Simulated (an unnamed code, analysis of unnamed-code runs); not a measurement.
# Cl_S under the (100) surface of MgS: energy against depth

How does the energy of Cl_S change with depth under the (100) face of MgS? Model: a cell of 72 host atoms with 1 S taken out and 1 Cl put in, a symmetric slab with vacuum.

Calculated with the unnamed code; plane-wave PAW DFT, PBEsol and LDA; a slab with vacuum, neutral defects.

## Step 1: The starting structure

The cell holds 72 atoms: 36 Mg, 35 S and 1 Cl. Its edges and angles: a = 11.050 Å, b = 11.050 Å, c = 21.000 Å, α = 90.0°, β = 90.0°, γ = 90.0°. It derives from MgS (space group Fm-3m), repeated 3×3×1. Vacuum lies along c. Nearest the centre at fractional (0.501, 0.500, 0.688): Cl40 at 0.00 Å, Mg36 at 2.59 Å, Mg3 at 2.61 Å, Mg11 at 2.61 Å, Mg35 at 2.61 Å, Mg27 at 2.61 Å, S64 at 3.68 Å, S48 at 3.68 Å.

Structure file:

```xyz
72
Lattice="11.0495 0.0000 0.0000 0.0000 11.0495 0.0000 0.0000 0.0000 21.0000" Properties=species:S:1:pos:R:3
Mg    3.6950    3.6827    9.1273
Mg    1.8540    1.8375    6.7455
Mg    3.6964    3.6869   14.2380
Mg    1.8543    1.8430   11.8559
S     3.6943    3.6827    6.5349
S     1.8549    1.8420    9.2400
S     3.6955    3.6847   11.7425
S     1.8560    1.8439   14.4483
Mg    3.6953    7.3656    9.1259
Mg    1.8529    5.5212    6.7448
Mg    3.6956    7.3692   14.2381
Mg    1.8541    5.5266   11.8545
S     3.6939    7.3663    6.5345
S     1.8541    5.5256    9.2392
S     3.6956    7.3676   11.7429
S     1.8523    5.5275   14.4473
Mg    3.6955   11.0481    9.1279
Mg    1.8538    9.2066    6.7463
Mg    3.6944   11.0510   14.2376
Mg    1.8535    9.2076   11.8558
S     3.6968   11.0485    6.5354
S     1.8536    9.2079    9.2411
S     3.6948   11.0503   11.7423
S     1.8542    9.2099   14.4475
Mg    7.3789    3.6814    9.1287
Mg    5.5358    1.8395    6.7464
Mg    7.3783    3.6859   14.2384
Mg    5.5364    1.8424   11.8559
S     7.3770    3.6812    6.5358
S     5.5375    1.8414    9.2402
S     7.3779    3.6844   11.7437
S     5.5375    1.8443   14.4481
Mg    7.3789    7.3648    9.1277
Mg    5.5353    5.5226    6.7443
Mg    7.3778    7.3690   14.2377
Mg    5.5369    5.5263   11.8548
S     7.3782    7.3632    6.5343
S     5.5372    5.5247    9.2392
S     7.3786    7.3685   11.7429
Cl    5.5356    5.5278   14.4478
Mg    7.3787   11.0487    9.1280
Mg    5.5376    9.2041    6.7454
Mg    7.3789   11.0541   14.2392
Mg    5.5382    9.2106   11.8554
S     7.3789   11.0467    6.5353
S     5.5371    9.2075    9.2397
S     7.3801   11.0519   11.7438
S     5.5369    9.2111   14.4473
Mg   11.0626    3.6818    9.1265
Mg    9.2175    1.8406    6.7454
Mg   11.0623    3.6875   14.2381
Mg    9.2205    1.8440   11.8564
S    11.0614    3.6803    6.5345
S     9.2207    1.8410    9.2401
S    11.0623    3.6847   11.7423
S     9.2223    1.8450   14.4483
Mg   11.0617    7.3654    9.1268
Mg    9.2208    5.5215    6.7441
Mg   11.0616    7.3699   14.2379
Mg    9.2188    5.5254   11.8547
S    11.0611    7.3652    6.5345
S     9.2205    5.5235    9.2387
S    11.0609    7.3671   11.7430
S     9.2183    5.5267   14.4469
Mg   11.0624   11.0485    9.1286
Mg    9.2198    9.2061    6.7442
Mg   11.0629   11.0522   14.2395
Mg    9.2217    9.2096   11.8550
S    11.0619   11.0483    6.5362
S     9.2203    9.2072    9.2396
S    11.0630   11.0509   11.7441
S     9.2205    9.2111   14.4472
```

The cell's shortest repeat is 11.0 Å.

## Step 2: The clean slab

The slab is cut stoichiometric, symmetric and without a dipole, at the in-plane lattice of the database's bulk structure, and all its atoms relax. Miller indices refer to pymatgen's conventional standard cell, whose axes can be ordered otherwise than in the space-group symbol.

slab/input.yaml reads:

```yaml
crystal:
  lattice:
    - [3.683174, 0.0, 0.0]
    - [0.0, 3.683174, 0.0]
    - [0.0, 0.0, 21.0]
  atoms:
    - { symbol: Mg, position: [1.0, 1.0, 0.4379905] }
    - { symbol: Mg, position: [0.5, 0.5, 0.3139716] }
    - { symbol: Mg, position: [1.0, 1.0, 0.6860284] }
    - { symbol: Mg, position: [0.5, 0.5, 0.5620095] }
    - { symbol: S, position: [1.0, 1.0, 0.3139716] }
    - { symbol: S, position: [0.5, 0.5, 0.4379905] }
    - { symbol: S, position: [1.0, 1.0, 0.5620095] }
    - { symbol: S, position: [0.5, 0.5, 0.6860284] }
basis:
  ecutwfc: 420
  xc_grid: 2
hamiltonian:
  xc: pbesol
  pseudopotentials: { kind: paw, paw: { folder: soft_1 }, xc_functional: pbe }
kpoints:
  mp_grid: { grid: [6, 6, 1] }
scf:
  occupations: { method: fermi_dirac, width: 0.01 }
  max_iter: 80
relax:
  f_tol: 0.01
  max_steps: 100
  random_displacement: { amplitude: 0.03, seed: 3006 }
output:
  forces: true
  eigenvalues: true
```

On the command line:

```bash
dft run input.yaml --threads 32 --pin off --max-ram 84787MiB --backend cuda --events-out ev --progress --plain --runs-dir out --max-vram 78GiB
```

Numbers of over 12 decimals in the logs are rounded to 6 here.

The program printed:

```text
[...]
Engine: dft, aarch64-unknown-linux-gnu
[...]
Pseudopotential: Mg, paw, valence charge 10, recommended cutoff 420 eV (normal), soft_1/Mg.paw
Pseudopotential: S, paw, valence charge 6, recommended cutoff 420 eV (normal), soft_1/S.paw
Functional definition: PBEsol
[...]
Crystal: 8 atoms, lattice volume = 284.881 Å³
Basis set: ecut = 420 eV, 5591 PW (Γ), exchange–correlation on 50×50×288 points (8 copies of the dense FFT grid, shifted against one another)
Bands: 40, of which v1, the nominal top of the filled ones, is band 32 counted from 1 (31 counted from 0)
[...]
k-points: 20 of 36 (time reversal used)
[...]
Functional: x = pbesol(κ = 0.804, μ = 0.123457), c = pbesol(β = 0.046)
SCF iter   1: F=—  HF=-11200.790328 eV  |F-HF|=—  |Δ(HF+E_count)|=         —  Δρ=3.13e-2  dr2=6.50e0  ethr=3.10e-3  ⟨swp⟩=17.4  Hψ=5391  notcnv=0
[...]
SCF iter   5: F=-11198.818377 eV  HF=-11198.818377 eV  |F-HF|=2.13e-9  |Δ(HF+E_count)|=   2.79e-8  Δρ=1.50e-6  dr2=5.39e-9  ethr=1.56e-10  ⟨swp⟩=11.5  Hψ=3719  notcnv=0
SCF 6 converged in 5 iterations: F = -11198.818377 eV  dr2 = 5.39e-9
relax step   6: F+E_penalty+E_count = -11198.81837738 eV  Δ(F+E_penalty+E_count) = -9.467e-5 eV  max|allowed force component| = 9.039e-4 eV/Å  Δτ_max = 0.0045 Å  (5 SCF iters, accepted)
SCF converged after 5 iterations
Free energy (F): -11198.818377 eV
[...]
Fermi energy:    1.698139 eV
--- Per-component energies (eV) ---
[...]
--- Forces (eV/Å), atoms counted from 1 ---
[...]
--- Band table (eV; the first three rows and the last of 20) ---
[...]
--- Relaxed structure (6 steps of the walk, 6 accepted, 0 SCFs on fresh bases) ---
[...]
```

Wall time 5.3 s (1 × NVIDIA GB200 with 32 threads of Arm Neoverse V2, shared host); peak memory 1.2 GiB; 12 s of CPU time.

The steps of the relaxation:

| step | energy less that of the first step (eV) | largest force component (eV/Å) |
| --- | --- | --- |
| 1 | 0.0000 | 0.7005 |
| 2 | -0.1396 | 0.3367 |
| 3 | -0.1485 | 0.1936 |
| 4 | -0.1654 | 0.0797 |
| 5 | -0.1669 | 0.0197 |
| 6 | -0.1670 | 0.0009 |

The atoms that moved most (Å, from the sites as typed, ahead of the random displacement, the mean shift of all atoms taken out):

| atom | dx | dy | dz | length |
| --- | --- | --- | --- | --- |
| Mg3 | 0.000 | 0.000 | -0.160 | 0.160 |
| Mg2 | 0.000 | 0.000 | 0.160 | 0.160 |
| Mg4 | 0.000 | 0.000 | 0.061 | 0.061 |
| Mg1 | 0.000 | 0.000 | -0.061 | 0.061 |
| S7 | 0.000 | 0.000 | -0.050 | 0.050 |
| S6 | 0.000 | 0.000 | 0.050 | 0.050 |
| S5 | 0.000 | 0.000 | -0.049 | 0.049 |
| S8 | 0.000 | 0.000 | 0.048 | 0.048 |

With the common shift taken out, atoms move by up to 0.16 Å from the bulk-cut sites, and by up to 0.16 Å along the normal.

On a dense mesh the slab's energy differs by under 1 meV an atom, so the sampling is kept; the layers are compared at one sampling, where most of this error should cancel, which was not tested.

## Step 3: Does the supercell reconstruct?

The clean supercell is relaxed from displaced atoms, since a reconstruction that only the larger cell allows would otherwise be counted to the defect.

pristine.relax/input.yaml reads:

```yaml
crystal:
  lattice:
    - [11.049522, 0.0, 0.0]
    - [0.0, 11.049522, 0.0]
    - [0.0, 0.0, 21.0]
  atoms:
    - { symbol: Mg, position: [0.33444304, 0.33337575, 0.4346881] }
    - { symbol: Mg, position: [0.16778179, 0.16668009, 0.32117599] }
    - { symbol: Mg, position: [0.33441251, 0.33337, 0.6780124] }
    - { symbol: Mg, position: [0.16777542, 0.16669604, 0.56450427] }
[... 62 atom lines left out ...]
    - { symbol: Mg, position: [1.00107918, 1.00003667, 0.6780124] }
    - { symbol: Mg, position: [0.83444208, 0.83336271, 0.56450427] }
    - { symbol: S, position: [1.00111283, 1.00002859, 0.3112558] }
    - { symbol: S, position: [0.83445842, 0.83337488, 0.43997975] }
    - { symbol: S, position: [1.00112666, 1.00003895, 0.55920609] }
    - { symbol: S, position: [0.83441761, 0.83338875, 0.68793178] }
basis:
  ecutwfc: 420
  xc_grid: 2
hamiltonian:
  xc: pbesol
  pseudopotentials: { kind: paw, paw: { folder: soft_1 }, xc_functional: pbe }
kpoints:
  mp_grid: { grid: [2, 2, 1] }
scf:
  occupations: { method: fermi_dirac, width: 0.01 }
  max_iter: 80
output:
  forces: true
relax:
  f_tol: 0.015
  max_steps: 80
  random_displacement: { amplitude: 0.05, seed: 3015 }
```

The program printed:

```text
[...]
Crystal: 72 atoms, lattice volume = 2563.931 Å³
Basis set: ecut = 420 eV, 50155 PW (Γ), exchange–correlation on 150×150×288 points (8 copies of the dense FFT grid, shifted against one another)
Bands: 360, of which v1, the nominal top of the filled ones, is band 288 counted from 1 (287 counted from 0)
[...]
k-points: 4
[...]
SCF 1 converged in 8 iterations: F = -100788.921555 eV  dr2 = 3.98e-6
[...]
relax step   1: F+E_penalty+E_count = -100788.92155458 eV  Δ(F+E_penalty+E_count) = +0.000e0 eV  max|allowed force component| = 4.813e-1 eV/Å  Δτ_max = 0.0000 Å  (8 SCF iters, dr2 threshold 5.63e-6 eV [...]
[...]
SCF 4 converged in 3 iterations: F = -100789.365075 eV  dr2 = 4.07e-8
relax step   4: F+E_penalty+E_count = -100789.36507525 eV  Δ(F+E_penalty+E_count) = -3.018e-7 eV  max|allowed force component| = 8.390e-3 eV/Å  Δτ_max = 0.0000 Å  (3 SCF iters, accepted)
SCF converged after 3 iterations
[...]
```

Elapsed: 3.9 s, on 1 × NVIDIA GB200 with 32 threads; peak memory 1.5 GiB.

Atoms end at most 0.00 Å from the small cell's positions, so the small cell's structure is at least a local minimum.

## Step 4: The defect, layer by layer

Each layer's defect is relaxed from random displacements. Layer 1 is shown in full.

layer1_M1.relax/input.yaml reads:

```yaml
crystal:
  lattice:
    - [11.049522, 0.0, 0.0]
    - [0.0, 11.049522, 0.0]
    - [0.0, 0.0, 21.0]
  atoms:
    - { symbol: Mg, position: [0.33440159, 0.33329217, 0.43463374] }
    - { symbol: Mg, position: [0.16779355, 0.16629476, 0.32121532] }
    - { symbol: Mg, position: [0.33452921, 0.33366803, 0.67799775] }
    - { symbol: Mg, position: [0.16782086, 0.16679401, 0.56456883] }
    - { symbol: S, position: [0.33433673, 0.33329147, 0.31118779] }
    - { symbol: S, position: [0.16786925, 0.16670824, 0.43999983] }
    - { symbol: S, position: [0.33444471, 0.3334725, 0.55916684] }
    - { symbol: S, position: [0.16797504, 0.16687188, 0.68801438] }
    - { symbol: Mg, position: [0.33443127, 0.66659594, 0.43456814] }
    - { symbol: Mg, position: [0.16768861, 0.49968177, 0.32118211] }
    - { symbol: Mg, position: [0.33446207, 0.66692302, 0.6780028] }
    - { symbol: Mg, position: [0.16779714, 0.50016382, 0.5644999] }
    - { symbol: S, position: [0.33430099, 0.66666607, 0.31116504] }
    - { symbol: S, position: [0.16779545, 0.50007615, 0.43996254] }
    - { symbol: S, position: [0.33445978, 0.66677912, 0.55918798] }
    - { symbol: S, position: [0.167636, 0.50024498, 0.68796726] }
    - { symbol: Mg, position: [0.33445197, 0.99986728, 0.4346639] }
    - { symbol: Mg, position: [0.16777078, 0.83321102, 0.32125247] }
    - { symbol: Mg, position: [0.33435177, 1.00012984, 0.67797902] }
    - { symbol: Mg, position: [0.16774628, 0.83330202, 0.56456374] }
    - { symbol: S, position: [0.33456279, 0.99990678, 0.31121106] }
    - { symbol: S, position: [0.16775753, 0.83332865, 0.44005136] }
    - { symbol: S, position: [0.33438469, 1.00007054, 0.55915687] }
    - { symbol: S, position: [0.16781183, 0.83351502, 0.68797649] }
    - { symbol: Mg, position: [0.66780408, 0.33317263, 0.43470117] }
    - { symbol: Mg, position: [0.50100014, 0.16647788, 0.32125718] }
    - { symbol: Mg, position: [0.66774711, 0.33357558, 0.67801958] }
    - { symbol: Mg, position: [0.50105139, 0.16674111, 0.5645644] }
    - { symbol: S, position: [0.6676332, 0.33315486, 0.31122897] }
    - { symbol: S, position: [0.50115448, 0.16664886, 0.44001174] }
    - { symbol: S, position: [0.66771272, 0.33344276, 0.55922443] }
    - { symbol: S, position: [0.50114889, 0.16691146, 0.68800523] }
    - { symbol: Mg, position: [0.66780274, 0.66652223, 0.43465212] }
    - { symbol: Mg, position: [0.50095619, 0.49980563, 0.32115639] }
    - { symbol: Mg, position: [0.66770311, 0.66690927, 0.6779839] }
    - { symbol: Mg, position: [0.50110255, 0.50013505, 0.56451388] }
    - { symbol: S, position: [0.66773749, 0.66638482, 0.31115932] }
    - { symbol: S, position: [0.50112905, 0.49999671, 0.43996019] }
    - { symbol: S, position: [0.66777912, 0.66685819, 0.55918721] }
    - { symbol: Cl, position: [0.50098294, 0.50027932, 0.68798931] }
    - { symbol: Mg, position: [0.66778794, 0.99992812, 0.43466786] }
    - { symbol: Mg, position: [0.50116079, 0.83298368, 0.3212099] }
    - { symbol: Mg, position: [0.66779917, 1.00041271, 0.67805844] }
    - { symbol: Mg, position: [0.50121246, 0.83357758, 0.56454296] }
    - { symbol: S, position: [0.6678022, 0.99974145, 0.31120435] }
    - { symbol: S, position: [0.50112051, 0.83329144, 0.43998794] }
    - { symbol: S, position: [0.66791568, 1.00021419, 0.55922928] }
    - { symbol: S, position: [0.50109858, 0.83362316, 0.68796629] }
    - { symbol: Mg, position: [1.00118209, 0.33320871, 0.43459296] }
    - { symbol: Mg, position: [0.83420326, 0.16658054, 0.3212109] }
    - { symbol: Mg, position: [1.00115617, 0.33372811, 0.67800697] }
    - { symbol: Mg, position: [0.83446605, 0.16688514, 0.56458823] }
    - { symbol: S, position: [1.00107381, 0.33307155, 0.31116812] }
    - { symbol: S, position: [0.83449076, 0.16661205, 0.44000653] }
    - { symbol: S, position: [1.00115747, 0.33347493, 0.5591563] }
    - { symbol: S, position: [0.8346315, 0.16697713, 0.68801532] }
    - { symbol: Mg, position: [1.00110527, 0.66658512, 0.43461144] }
    - { symbol: Mg, position: [0.83449901, 0.49970403, 0.32114812] }
    - { symbol: Mg, position: [1.00109422, 0.66698442, 0.67799729] }
    - { symbol: Mg, position: [0.83431538, 0.5000623, 0.56450994] }
    - { symbol: S, position: [1.00104612, 0.66656403, 0.31116823] }
    - { symbol: S, position: [0.83447396, 0.49988875, 0.43994046] }
    - { symbol: S, position: [1.00103409, 0.66673856, 0.55919069] }
    - { symbol: S, position: [0.83427318, 0.50017536, 0.6879466] }
    - { symbol: Mg, position: [1.00116751, 0.99990484, 0.43469509] }
    - { symbol: Mg, position: [0.83440414, 0.8331658, 0.32115042] }
    - { symbol: Mg, position: [1.00121191, 1.00024353, 0.67807074] }
    - { symbol: Mg, position: [0.83457874, 0.83348175, 0.5645243] }
    - { symbol: S, position: [1.00111784, 0.99988609, 0.31124924] }
    - { symbol: S, position: [0.83445576, 0.83326379, 0.43998031] }
    - { symbol: S, position: [1.00122198, 1.00012772, 0.55924214] }
    - { symbol: S, position: [0.83447184, 0.83361955, 0.68795994] }
basis:
  ecutwfc: 420
  xc_grid: 2
hamiltonian:
  xc: pbesol
  pseudopotentials: { kind: paw, paw: { folder: soft_1 }, xc_functional: pbe }
kpoints:
  mp_grid: { grid: [2, 2, 1] }
magnetization:
  spin_polarized: true
  initial_magnetization: 1
  spin_locking: { lock_magnetization: hard }
scf:
  occupations: { method: fermi_dirac, width: 0.01 }
  max_iter: 100
output:
  forces: true
relax:
  f_tol: 0.03
  max_steps: 90
  random_displacement: { amplitude: 0.05, seed: 3007 }
```

The program printed:

```text
[...]
Crystal: 72 atoms, lattice volume = 2563.931 Å³
Basis set: ecut = 420 eV, 50155 PW (Γ), exchange–correlation on 150×150×288 points (8 copies of the dense FFT grid, shifted against one another)
Bands: 361, of which v1, the nominal top of the filled ones, is band 289 counted from 1 (288 counted from 0)
[...]
k-points: 4
[...]
SCF iter  10: F=-100963.426953 eV  HF=-100963.426956 eV  |F-HF|=3.77e-6  |Δ(HF+E_count)|=   3.89e-7  Δρ=3.97e-6 (↑3.97e-6 ↓3.61e-6)  dr2=4.50e-6  dr2_m=2.20e-8  M=1.000 μB ∫|m|=1.056 μB  ethr=3.90e-9  [...]
SCF 1 converged in 10 iterations: F = -100963.426953 eV  dr2 = 4.50e-6
[...]
relax step   1: F+E_penalty+E_count = -100963.42695263 eV  Δ(F+E_penalty+E_count) = +0.000e0 eV  max|allowed force component| = 1.049e0 eV/Å  Δτ_max = 0.0000 Å  (10 SCF iters, dr2 threshold 2.25e-5 eV [...]
[...]
SCF 2 converged in 12 iterations: F = -100964.071357 eV  dr2 = 1.50e-5
[...]
SCF 3 converged in 7 iterations: F = -100964.228047 eV  dr2 = 1.44e-6
[...]
SCF 5 converged in 7 iterations: F = -100964.249328 eV  dr2 = 2.87e-8
[...]
relax step   5: F+E_penalty+E_count = -100964.24932813 eV  Δ(F+E_penalty+E_count) = -5.694e-3 eV  max|allowed force component| = 1.036e-2 eV/Å  Δτ_max = 0.0102 Å  (7 SCF iters, accepted)
SCF converged after 7 iterations
[...]
```

The job ended after 11 s (1 × NVIDIA GB200 with 32 threads; peak memory 1.8 GiB).

Relaxation path:

| step | energy less that of the first step (eV) | largest force component (eV/Å) |
| --- | --- | --- |
| 1 | 0.0000 | 1.0487 |
| 2 | -0.6444 | 0.2561 |
| 3 | -0.8011 | 0.1512 |
| 4 | -0.8167 | 0.0572 |
| 5 | -0.8224 | 0.0104 |

The atoms that moved most (Å, from the sites as typed, ahead of the random displacement, the mean shift of all atoms taken out):

| atom | dx | dy | dz | length |
| --- | --- | --- | --- | --- |
| Mg3 | -0.117 | -0.120 | -0.003 | 0.168 |
| Mg27 | 0.116 | -0.118 | -0.005 | 0.166 |
| Mg11 | -0.117 | 0.114 | -0.003 | 0.163 |
| Mg35 | 0.117 | 0.114 | -0.003 | 0.163 |
| Mg36 | 0.000 | -0.001 | -0.151 | 0.151 |
| S48 | 0.000 | -0.051 | 0.039 | 0.064 |
| S16 | 0.050 | -0.002 | 0.039 | 0.063 |
| S64 | -0.046 | -0.002 | 0.039 | 0.060 |

Neighbours of Cl40 at the end:

| atom | distance (Å) |
| --- | --- |
| Mg36 | 2.775 |
| Mg27 | 2.779 |
| Mg35 | 2.779 |
| Mg3 | 2.780 |
| Mg11 | 2.780 |
| S64 | 3.635 |
| S32 | 3.635 |
| S16 | 3.635 |
| S48 | 3.635 |

All relaxations:

| layer | depth (Å) | moment (μB) | outcome | structures computed | largest displacement from the input (Å) | time |
| --- | --- | --- | --- | --- | --- | --- |
| 1 | 0.00 | 1 | converged | 5 | 0.17 | 11 s |
| 2 | 2.71 | 1 | converged | 5 | 0.17 | 9.7 s |

The relaxation ends 11 meV an atom lower than the displaced start, with a largest force component of 0.010 eV/Å.

(Continued in part 2 of 2.)

[Logs are printed without paths, hosts, clocks, repeated set-up lines and the standing remarks that a program may print on its own settings, such as how far it seeks lower states.]

[Hosts, paths, dates, database ids (printed as entryN), source tags and the programs' standing remarks are cut or masked in the printed files.]

[Maps of the electrostatic potential energy from the unnamed code leave out the sawtooth potential of an applied field or a dipole correction, so their vacuum need not be flat.]
